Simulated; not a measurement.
Input

```yaml
crystal:
  lattice:
    - [0.0, 2.4655723674, 2.4655723674]
    - [2.4655723674, 0.0, 2.4655723674]
    - [2.4655723674, 2.4655723674, 0.0]
  atoms:
    - { symbol: Ni, position: [0.125, 0.125, 0.125], spin: -0.849 }
    - { symbol: Ni, position: [0.875, 0.875, 0.875], spin: -0.849 }
hamiltonian:
  xc: revpbe
  pseudopotentials:
    kind: paw
    paw:
      Ni: "pseudopotentials/Ni.paw"
basis:
  ecutwfc: 420
  fft_grid_basis: typed
kpoints:
  mp_grid: { grid: [12, 12, 12], shift: [0, 0, 0] }
magnetization:
  spin_polarized: true
scf:
  occupations: { method: fermi_dirac, width: 0.05 }
  lower_state_search: "off"
output:
  stress: true
  write_density: true
  write_potential: true
  elf: true
  volumetric_format: npy
```

Output

```
Engine: dft, x86_64-unknown-linux-gnu
Pseudopotentials: kind: paw
Pseudopotential: Ni, paw, valence charge 18, recommended cutoff 420 eV (normal) 
Functional definition: revPBE
  parameter kappa = 1.245
  parameter beta = 0.06672455060314922
  exchange = pbe_x(kappa = kappa, mu = beta*pi^2/3)
  correlation = pbe_c(beta = beta)
Crystal: 2 atoms, lattice volume = 29.977 Å³
Basis set: ecut = 420 eV, 561 PW (Γ)
Bands: 23, of which v1, the nominal top of the filled ones, is band 18 counted from 1 (17 counted from 0)
Symmetry: 48 space group operations
Space group: Fd-3m (ITA 227), of the structure as read, at distance tolerance 3.1e-5 Å
Magnetic group: BNS 227.128 (UNI 1630), of the structure as read, at distance tolerance 3.1e-5 Å
k-points: 72 of 1728
Non-local potential: Ni, projectors of the file, l = 0: 3, l = 1: 2, l = 2: 3, l = 3: 1
PAW form: soft (Blöchl's): semilocal exchange-correlation on the pseudo side does not see the compensation charge
PAW frozen core: Ni, regenerated for the run's functional, and the local potential with it (the file was generated under x = pbe(κ = 0.804, μ = 0.2195149727645171), c = pbe(β = 0.06672455060314922))
PAW one-centre angular grid: Ni, 590 points (default); XC on 64 Gauss nodes
Initial density: superposition of atomic densities (chi_scale 0.1, normalization cell)
Starting moments: Σ|m| = 1.698 μB on 2 of 2 sites
Initial wavefunctions: pseudopotential atomic-orbital guess
Functional: x = revpbe(κ = 1.245, μ = 0.2195149727645171), c = pbe(β = 0.06672455060314922)
SCF iter   1: F=—  HF=-11684.587497 eV  |F-HF|=—  |Δ(HF+E_count)|=         —  Δρ=6.40e-2 (↑6.40e-2 ↓5.87e-2)  dr2=3.24e0  dr2_m=1.36e-2  M=-1.376 μB ∫|m|=1.401 μB  β_m=0.30  ethr=3.10e-3  ⟨swp⟩=5.6  Hψ=12882  notcnv=0
spin=Collinear: Kerker preconditioning applied to the charge; magnetization (m = ρ↑ − ρ↓) channel mixes plain (no charge-response kernel on spin).
SCF iter   2: F=—  HF=-11684.238525 eV  |F-HF|=—  |Δ(HF+E_count)|=   3.49e-1  Δρ=1.83e-2 (↑1.59e-2 ↓1.83e-2)  dr2=3.57e-1  dr2_m=1.84e-2  M=-1.477 μB ∫|m|=1.542 μB  β_m=1.00  ethr=3.10e-3  ⟨swp⟩=2.1  Hψ=6462  notcnv=0  defer=16
SCF iter   3: F=—  HF=-11684.186998 eV  |F-HF|=—  |Δ(HF+E_count)|=   5.15e-2  Δρ=1.44e-2 (↑1.10e-2 ↓1.44e-2)  dr2=2.50e-1  dr2_m=3.95e-3  M=-1.471 μB ∫|m|=1.603 μB  β_m=1.00  ethr=9.93e-4  ⟨swp⟩=2.0  Hψ=4292  notcnv=0  defer=16
SCF iter   4: F=—  HF=-11684.079098 eV  |F-HF|=—  |Δ(HF+E_count)|=   1.08e-1  Δρ=1.51e-2 (↑1.51e-2 ↓5.30e-3)  dr2=5.66e-2  dr2_m=8.66e-3  M=-1.535 μB ∫|m|=1.689 μB  β_m=1.00  ethr=6.93e-4  ⟨swp⟩=3.0  Hψ=5782  notcnv=0  defer=16
SCF iter   5: F=—  HF=-11684.098852 eV  |F-HF|=—  |Δ(HF+E_count)|=   1.98e-2  Δρ=8.74e-3 (↑8.74e-3 ↓5.99e-3)  dr2=3.36e-2  dr2_m=6.25e-4  M=-1.548 μB ∫|m|=1.713 μB  β_m=1.00  ethr=1.57e-4  ⟨swp⟩=2.0  Hψ=4656  notcnv=0  defer=16
SCF iter   6: F=—  HF=-11684.111640 eV  |F-HF|=—  |Δ(HF+E_count)|=   1.28e-2  Δρ=1.86e-3 (↑1.35e-3 ↓1.86e-3)  dr2=8.88e-4  dr2_m=5.48e-5  M=-1.546 μB ∫|m|=1.720 μB  β_m=0.30  ethr=9.34e-5  ⟨swp⟩=2.5  Hψ=5522  notcnv=0  defer=16
Mixer restart at iter 6: flushing history
spin-set hold released at iteration 6 (site moments contracting): the magnetisation degrees of freedom join the quasi-Newton model from the next iteration; the mixer history was flushed
SCF iter   7: F=—  HF=-11684.117633 eV  |F-HF|=—  |Δ(HF+E_count)|=   5.99e-3  Δρ=1.65e-3 (↑9.65e-4 ↓1.65e-3)  dr2=4.28e-4  dr2_m=2.25e-4  M=-1.553 μB ∫|m|=1.729 μB  β_m=0.65  ethr=2.47e-6  ⟨swp⟩=2.0  Hψ=6098  notcnv=0  defer=16
SCF iter   8: F=—  HF=-11684.125344 eV  |F-HF|=—  |Δ(HF+E_count)|=   7.71e-3  Δρ=2.86e-3 (↑1.82e-3 ↓2.86e-3)  dr2=3.98e-3  dr2_m=7.55e-5  M=-1.560 μB ∫|m|=1.750 μB  β_m=0.59  ethr=1.19e-6  ⟨swp⟩=2.0  Hψ=6101  notcnv=0  defer=16
SCF iter   9: F=—  HF=-11684.124692 eV  |F-HF|=—  |Δ(HF+E_count)|=   6.52e-4  Δρ=1.25e-3 (↑1.25e-3 ↓7.43e-4)  dr2=5.86e-5  dr2_m=2.57e-4  M=-1.571 μB ∫|m|=1.762 μB  β_m=0.74  ethr=1.19e-6  ⟨swp⟩=2.0  Hψ=6434  notcnv=0  defer=16
SCF iter  10: F=—  HF=-11684.124779 eV  |F-HF|=—  |Δ(HF+E_count)|=   8.68e-5  Δρ=1.04e-3 (↑1.04e-3 ↓2.03e-4)  dr2=2.06e-4  dr2_m=5.65e-5  M=-1.575 μB ∫|m|=1.768 μB  β_m=0.87  ethr=1.63e-7  ⟨swp⟩=2.1  Hψ=5667  notcnv=0  defer=16
SCF iter  11: F=—  HF=-11684.124769 eV  |F-HF|=—  |Δ(HF+E_count)|=   9.52e-6  Δρ=1.36e-4 (↑1.36e-4 ↓9.42e-5)  dr2=8.90e-6  dr2_m=1.27e-7  M=-1.575 μB ∫|m|=1.769 μB  β_m=0.81  ethr=1.63e-7  ⟨swp⟩=2.6  Hψ=5361  notcnv=0  defer=16
SCF iter  12: F=—  HF=-11684.124768 eV  |F-HF|=—  |Δ(HF+E_count)|=   1.57e-6  Δρ=3.13e-5 (↑3.13e-5 ↓1.19e-5)  dr2=3.28e-7  dr2_m=4.04e-8  M=-1.575 μB ∫|m|=1.769 μB  β_m=0.90  ethr=2.47e-8  ⟨swp⟩=2.0  Hψ=4693  notcnv=0  defer=16
SCF iter  13: F=-11684.124768 eV  HF=-11684.124768 eV  |F-HF|=2.35e-9  |Δ(HF+E_count)|=   7.62e-8  Δρ=5.59e-6 (↑5.59e-6 ↓4.40e-6)  dr2=3.59e-8  dr2_m=3.35e-10  M=-1.575 μB ∫|m|=1.769 μB  ethr=2.78e-10  ⟨swp⟩=8.2  Hψ=21087  notcnv=0
SCF 1 converged in 13 iterations: F = -11684.124768 eV  dr2 = 3.59e-8
SCF converged after 13 iterations
Magnetization: -1.5746 μB (17.2127 up, 18.7873 down)
Absolute magnetization: 1.7702 μB (∫|ρ↑−ρ↓|, with the PAW one-centre terms)
Spin contamination: 0.0200 ħ² per cell (⟨S²⟩ above its minimum at these occupations)
Per-site moments (μB) at R_I (Å): [(-0.8252762801092088, 0.8807899258279027), (-0.8252762801092092, 0.8807899258279027)]
Free energy (F): -11684.124768 eV
Harris-Foulkes:  -11684.124768 eV  (|F-HF|=2.35e-9)
Internal energy: -11684.099159 eV  (E = F + TS)
E sigma→0 (E₀):  -11684.111964 eV
Entropy (-TS):   -0.025608 eV (-12.804 meV/atom)
Fermi energy:    12.202291 eV
--- Per-component energies (eV) ---
  E_band       = -790.442446
  E_kinetic    = 565.257214
  E_local      = -8622.646338  (includes V_loc(G=0)·N_el)
  E_nonlocal   = 1277.085944
  E_hartree    = 3632.002949
  E_xc         = -167.471307
  E_vxc        = -215.507283  (∫ρ·V_xc dr)
  E_paw        = -3271.675171  (= ΣΔE_a)
  E_vpaw       = -1058.622550  (= ΣTr[D̂ρ^β])
  E_aug_tail   = 0.001174  (compensation charges beyond the density's cutoff)
  E_ewald      = -5096.590660
  E_core_change = -0.062964  (= ΣΔE_core)
  E_smearing   = -0.025608  (= −TS)
  E_closure    = -0.000000  (closes the sum)
  Σ components = -11684.124768   (vs F -11684.124768, Δ=0.00e0)
--- Stress (GPa, compression-positive) ---
       14.463281       0.000000       0.000000
        0.000000      14.463281       0.000000
       -0.000000      -0.000000      14.463281
  P = ⅓ Tr σ = 14.4633 GPa (144.633 kbar)
--- Band table (eV; the first three rows and the last of 144) ---
  k-point 0 ↑: bands = ["-90.8940", "-90.7482", "-51.3346", "-51.3346", "-51.3346", "-51.0452", "-51.0452", "-51.0452", "5.0303", "9.3729", "9.3729", "9.4626", "9.4626", "9.4626", "11.1689", "11.1689", "11.1689", "12.3574", "12.3574", "24.8680", "24.8680", "24.8680", "25.3102"]
  k-point 1 ↑: bands = ["-90.8922", "-90.7500", "-51.3367", "-51.3367", "-51.3338", "-51.0463", "-51.0431", "-51.0431", "5.1647", "9.2818", "9.2818", "9.4687", "9.5837", "9.5837", "11.1121", "11.1612", "11.1612", "12.3579", "12.3579", "22.5727", "24.0261", "24.0261", "26.1344"]
  k-point 2 ↑: bands = ["-90.8868", "-90.7554", "-51.3423", "-51.3423", "-51.3315", "-51.0494", "-51.0376", "-51.0376", "5.5608", "9.2088", "9.2088", "9.4927", "9.7265", "9.7265", "10.9502", "11.1588", "11.1588", "12.3544", "12.3544", "20.0285", "23.1436", "23.1436", "25.8164"]
  k-point 71 ↓: bands = ["-91.8590", "-91.8590", "-52.3988", "-52.3988", "-52.2042", "-52.2042", "-52.0084", "-52.0084", "8.0958", "8.0958", "9.0044", "9.0044", "9.5210", "9.5210", "9.8909", "9.8909", "11.5779", "11.5779", "13.8131", "13.8131", "14.8321", "14.8321", "26.4284"]
```

The revPBE equation of state behind this (2 atoms in its input) took 6.7 s (wall time) on 2 threads of Intel Xeon Platinum 8259CL (Skylake/Cascade Lake). The host was shared with other jobs. The program was a development build.
